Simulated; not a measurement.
Computed with DFT PBE, scalar-relativistic, plane waves, PAW. Settings: cutoff 420 eV, Γ-centred meshes spaced at most about 0.3 Å⁻¹, and about 0.25 Å⁻¹ or finer for metals (2π included), Gaussian smearing. No spin polarisation.

Each guess is relaxed in cell and atoms at zero pressure, on a coarse mesh first where it starts far from rest and then on a converged one. The steps can't lower the symmetry of the start, but it can rise. Energies are static (0 K, no zero-point motion).

Two unrelaxed guesses for Zr2PdS3:

A.

```cif
data_structure
_symmetry_space_group_name_H-M 'P4/mmm'
_symmetry_Int_Tables_number 123
_cell_length_a 3.3527
_cell_length_b 3.3527
_cell_length_c 10.1507
_cell_angle_alpha 90.000
_cell_angle_beta 90.000
_cell_angle_gamma 90.000
_cell_volume 114.10
loop_
_atom_site_label
_atom_site_type_symbol
_atom_site_symmetry_multiplicity
_atom_site_Wyckoff_symbol
_atom_site_fract_x
_atom_site_fract_y
_atom_site_fract_z
_atom_site_occupancy
Zr1 Zr 2 h 0.50000 0.50000 0.32482 1
Pd1 Pd 1 c 0.50000 0.50000 0.00000 1
S1 S 2 g 0.00000 0.00000 0.83907 1
S2 S 1 b 0.00000 0.00000 0.50000 1
```

B.

```cif
data_structure
_symmetry_space_group_name_H-M 'P-4m2'
_symmetry_Int_Tables_number 115
_cell_length_a 3.9557
_cell_length_b 3.9557
_cell_length_c 6.5800
_cell_angle_alpha 90.000
_cell_angle_beta 90.000
_cell_angle_gamma 90.000
_cell_volume 102.96
loop_
_atom_site_label
_atom_site_type_symbol
_atom_site_symmetry_multiplicity
_atom_site_Wyckoff_symbol
_atom_site_fract_x
_atom_site_fract_y
_atom_site_fract_z
_atom_site_occupancy
Zr1 Zr 2 g 0.50000 0.00000 0.26714 1
Pd1 Pd 1 b 0.50000 0.50000 0.00000 1
S1 S 1 a 0.00000 0.00000 0.00000 1
S2 S 2 g 0.50000 0.00000 0.67563 1
```

Question: Where do they end, and which end is lower?

Answer: B ends lower, by 261 meV/atom. A: P4/mmm at 19.0 Å³/atom → P4/mmm at 16.9 Å³/atom; B: P-4m2 at 17.2 Å³/atom → P-4m2 at 17.2 Å³/atom. Counting S atoms around Pd and Zr (those within 1.25 times the shortest such distance or 1.15 times the sum of covalent radii, 1.27 where that leaves under three; the shortest distance is added where it exceeds 1.18 times the sum of covalent radii), the end of A has Zr 8, Pd 8 from 2.9 Å and the end of B has Zr 7, Pd 4. End of A. Conventional cell: a = 3.243 Å, c = 9.629 Å. Around Zr lie 4 S at 2.65 Å, 4 S at 2.88 Å, 1 Pd at 3.07 Å, 4 Zr at 3.24 Å and 1 Zr at 3.49 Å; around Pd lie 8 S at 2.88 Å, 2 Zr at 3.07 Å and 4 Pd at 3.24 Å; around S on a site of symmetry 4mm lie 4 Zr at 2.65 Å, 4 Pd at 2.88 Å and 5 S at 3.07–3.24 Å; 1 more site not described. End of B. Conventional cell: a = 3.636 Å, c = 7.787 Å. Zr has 7 S at 2.67–2.83 Å and 2 Pd at 2.83 Å; around Pd lie 4 S at 2.57 Å and 4 Zr at 2.83 Å; S on a site of symmetry -4m2 is surrounded by 4 Pd at 2.57 Å and 4 Zr at 2.83 Å; 1 more site not described.

Ends held by symmetry can be saddle points.
